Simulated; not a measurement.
## Equation of state of osmium, diamond

The calculation used an electronic-structure code, DFT, r2SCAN, plane waves (500 eV) with PAW, scalar-relativistic. (PAW data from PBE, frozen cores regenerated.)

The cell is scaled uniformly from the relaxed one, with fractional coordinates and shape fixed. Energies are extrapolated to zero smearing, pressures are those at the given smearing. Magnetic state: spin not included.

```tsv
V (Å³/atom)	E − E₀ (meV/atom)	P (GPa)
18.486	262.5	37.74
19.326	107.1	22.30
20.166	24.4	9.93
21.007	-0.1	0.02
21.847	22.1	-7.92
22.687	81.5	-14.26
23.527	170.6	-19.29
```

Fit a third-order Birch-Murnaghan equation.

V₀ = 21.00 Å³/atom, B₀ = 221 GPa, B₀′ = 4.5.

Timing: 7 timed runs behind this (r2SCAN equation of state) took 7.7 to 11 s of wall time each (median 9.3 s), on one thread of Intel Xeon Platinum 8259CL (Skylake/Cascade Lake). Shared hosts; development build.
